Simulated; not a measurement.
# LaCo2B2 (ThCr2Si2 type): response to moved atoms and strain, part 2 of 2

How does LaCo2B2 (ThCr2Si2 type) push back when it is distorted? Each run changes the relaxed cell in one way.

DFT r²SCAN, scalar-relativistic, plane waves, PAW. The steps go on from the part before.

**3. Strain e6 = +0.02, atoms carried along**

File input.yaml:

```yaml
crystal:
  lattice:
    - [-1.7725995581, 1.7725995581, 5.1444316619]
    - [1.7725995581, -1.7725995581, 5.1444316619]
    - [1.8084096501, 1.8084096501, -5.1444316619]
  atoms:
    - { symbol: La, position: [0.0, 0.0, 0.0] }
    - { symbol: Co, position: [0.75, 0.25, 0.5], spin: 0.05 }
    - { symbol: Co, position: [0.25, 0.75, 0.5], spin: 0.05 }
    - { symbol: B, position: [0.3306451425, 0.3306451425, 0.0] }
    - { symbol: B, position: [0.6693548575, 0.6693548575, 0.0] }
basis:
  ecutwfc: 500
  ecutrho_ratio: 4
kpoints:
  mp_grid: { grid: [12, 12, 12] }
hamiltonian:
  xc: r2scan
scf:
  occupations: { method: gaussian, width: 0.05 }
output:
  forces: true
  stress: true
  eigenvalues: true
  populations: true
magnetization:
  spin_polarized: true
```

Started as:

```sh
> dft run input.yaml --threads 4 --pin off --max-ram 8192MiB --backend cpu --events-out ev --progress --plain --runs-dir out
```

Output (excerpt; [...] marks lines left out):

```text
Warning: RAYON_NUM_THREADS=4 ignored (pool sized by the plan → 4); use --threads N
[...]
La: projections on atomic orbitals take those of the free atom [Kr 4d10] 4f0 5s2 5p6 5d1 6s2, of charge +0.00 (hamiltonian.pseudopotentials.projection_atoms); the dataset's partial waves leave at most 1.9e-5 of an orbital's norm unspanned inside its sphere
[...]
Pseudopotentials: kind: paw
Pseudopotential: La, paw, valence charge 11, recommended cutoff 500 eV (meta_gga), La.paw
Pseudopotential: Co, paw, valence charge 17, recommended cutoff 500 eV (meta_gga), Co.paw
Pseudopotential: B, paw, valence charge 3, recommended cutoff 500 eV (meta_gga), B.paw
Functional definition: r2SCAN
[...]
Crystal: 5 atoms, lattice volume = 65.964 Å³
Basis set: ecut = 500 eV, 1671 PW (Γ), FFT grids on a1+a3, a2+a3, −a2, exchange–correlation on 108×108×180 points (64 copies of the dense FFT grid, shifted against one another)
Bands: 31, of which v1, the nominal top of the filled ones, is band 26 counted from 1 (25 counted from 0)
Symmetry: 8 space group operations
[...]
WARN: the starting moments were not kept: the SCF closed with an absolute magnetisation of 6.2e-6 μB, where they sum to 0.1 μB in size (2 sites). That is at most 0.1 of that sum. Measured as dr2_m measures the in/out step, that magnetisation stands 1.6e-11 eV from none, at or under the [...]
Free energy (F): -16843.073783 eV
[...]
E sigma→0 (E₀):  -16843.072440 eV
Entropy (-TS):   -0.002686 eV (-0.537 meV/atom)
Fermi energy:    14.421948 eV
[...]
--- Forces (eV/Å), atoms counted from 1 ---
  atom   1  La     0.00000000    -0.00000000    -0.00000000
  atom   2  Co     0.00000000     0.00000000     0.00000000
  atom   3  Co     0.00000000     0.00000000     0.00000000
  atom   4  B      0.00000000    -0.00000000     0.00070593
  atom   5  B     -0.00000000     0.00000000    -0.00070593
[...]
--- Stress (GPa, compression-positive) ---
       -0.017668      -2.692314      -0.000000
       -2.692314      -0.017668      -0.000000
       -0.000000      -0.000000      -0.061791
  P = ⅓ Tr σ = -0.0324 GPa (-0.324 kbar)
--- Band table (eV; the first three rows and the last of 560) ---
[...]
--- Löwdin populations: 5 sites ---
  site symbol       q [e]    m [muB]
     0     La     10.6038     0.0000
     1     Co     16.3467     0.0000
     2     Co     16.3467     0.0000
     3      B      3.7387    -0.0000
     4      B      3.7387    -0.0000
  spilling = 0.004416 (of n_electrons = 51.000000)
```

Run time: 48 s. Hardware: 4 threads of Intel Xeon Platinum 8488C (Sapphire Rapids), shared host; peak memory 1.4 GiB.

Result: volume 13.193 Å³/atom, pressure -0.03 GPa, a metal on this mesh, no moment left.

**4. All atoms moved at random (σ = 0.06 Å), cell strained at random (1 %)**

File input.yaml:

```yaml
crystal:
  lattice:
    - [-1.8037539556, 1.8065456732, 5.2104491828]
    - [1.8098187385, -1.827645297, 5.2199036763]
    - [1.7931349523, 1.8170262938, -5.2177928461]
  atoms:
    - { symbol: La, position: [0.0016348258, 0.0166583058, 0.0252450495] }
    - { symbol: Co, position: [0.7824342807, 0.2570906173, 0.5266823487], spin: 0.05 }
    - { symbol: Co, position: [0.2335807808, 0.726529998, 0.4756026459], spin: 0.05 }
    - { symbol: B, position: [0.3017611462, 0.3215175465, -0.0495706511] }
    - { symbol: B, position: [0.6805889665, 0.6782035325, 0.022040607] }
basis:
  ecutwfc: 500
  ecutrho_ratio: 4
kpoints:
  mp_grid: { grid: [12, 12, 12] }
hamiltonian:
  xc: r2scan
scf:
  occupations: { method: gaussian, width: 0.05 }
output:
  forces: true
  stress: true
  eigenvalues: true
  populations: true
magnetization:
  spin_polarized: true
```

Started as:

```sh
> dft run input.yaml --threads 4 --pin off --max-ram 8192MiB --backend cpu --events-out ev --progress --plain --runs-dir out
```

Output (excerpt; [...] marks lines left out):

```text
Warning: RAYON_NUM_THREADS=4 ignored (pool sized by the plan → 4); use --threads N
[...]
La: projections on atomic orbitals take those of the free atom [Kr 4d10] 4f0 5s2 5p6 5d1 6s2, of charge +0.00 (hamiltonian.pseudopotentials.projection_atoms); the dataset's partial waves leave at most 1.9e-5 of an orbital's norm unspanned inside its sphere
[...]
[... 5 set-up lines as earlier in the session ...]
[...]
Crystal: 5 atoms, lattice volume = 68.086 Å³
Basis set: ecut = 500 eV, 1723 PW (Γ), FFT grids on a1+a3, a2+a3, −a1−a2−a3, exchange–correlation on 108×108×180 points (64 copies of the dense FFT grid, shifted against one another)
Bands: 31, of which v1, the nominal top of the filled ones, is band 26 counted from 1 (25 counted from 0)
Symmetry: 1 space group operations
[...]
WARN: the starting moments were not kept: the SCF closed with an absolute magnetisation of 1.3e-4 μB, where they sum to 0.1 μB in size (2 sites). That is at most 0.1 of that sum. Measured as dr2_m measures the in/out step, that magnetisation stands 1.4e-8 eV from none, at or under the [...]
Free energy (F): -16842.574704 eV
[...]
E sigma→0 (E₀):  -16842.573410 eV
Entropy (-TS):   -0.002589 eV (-0.518 meV/atom)
Fermi energy:    13.848409 eV
[...]
--- Forces (eV/Å), atoms counted from 1 ---
  atom   1  La    -0.34570253    -0.15825286     0.25257136
  atom   2  Co    -0.35684032    -3.03838921    -1.16883546
  atom   3  Co     0.77496628     1.54161699     0.93866875
  atom   4  B      0.31759162     2.50518738    -0.24969600
  atom   5  B     -0.39001363    -0.85017502     0.22729240
[...]
--- Stress (GPa, compression-positive) ---
       -5.450108       1.272116       0.345022
        1.272117      -0.012218       4.670566
        0.345022       4.670566      -3.851965
  P = ⅓ Tr σ = -3.1048 GPa (-31.048 kbar)
--- Band table (eV; the first three rows and the last of 1736) ---
[...]
--- Löwdin populations: 5 sites ---
  site symbol       q [e]    m [muB]
     0     La     10.5830    -0.0000
     1     Co     16.3534    -0.0000
     2     Co     16.3511     0.0001
     3      B      3.7289    -0.0000
     4      B      3.7538     0.0000
  spilling = 0.004506 (of n_electrons = 51.000000)
```

It took 4.7 min on 4 threads of Intel Xeon Platinum 8488C (Sapphire Rapids), shared host; peak memory 3.3 GiB.

This gives: volume 13.617 Å³/atom, pressure -3.10 GPa, no gap, no moment left.

Forces on the atoms, as numbers:

```
atom  x (eV/Å)  y (eV/Å)  z (eV/Å)
 La1    -0.346    -0.158     0.253
 Co2    -0.357    -3.038    -1.169
 Co3     0.775     1.542     0.939
  B4     0.318     2.505    -0.250
  B5    -0.390    -0.850     0.227
```

**5. The distortions side by side**

The summary covers parts 1 to 2.

| change | change of free energy (meV/atom) | largest force (eV/Å) | largest change of stress (GPa) |
| --- | --- | --- | --- |
| atom 3 (Co) moved 0.02 Å along z | 0.42 | 0.208 | 0.29 |
| strain e6 = +0.02, atoms carried along | 2.22 | 0.001 | 2.69 |
| all atoms moved at random (σ = 0.06 Å), cell strained at random (1 %) | 102.03 | 3.275 | 5.35 |

Moving atom 3 by 0.02 Å meets a restoring force of 0.208 eV/Å along the move, a force constant of about 10.4 eV/Å². The strain e6 = +0.02 changes that stress component by -2.69 GPa (compression positive), a ratio of 135 GPa; that is a secant over a finite strain with the atoms carried along, not the elastic constant. No change lowers the energy by more than 0.5 meV/atom; other distortions weren't tried. A run loses the moments it was seeded with; other starts can end magnetic.
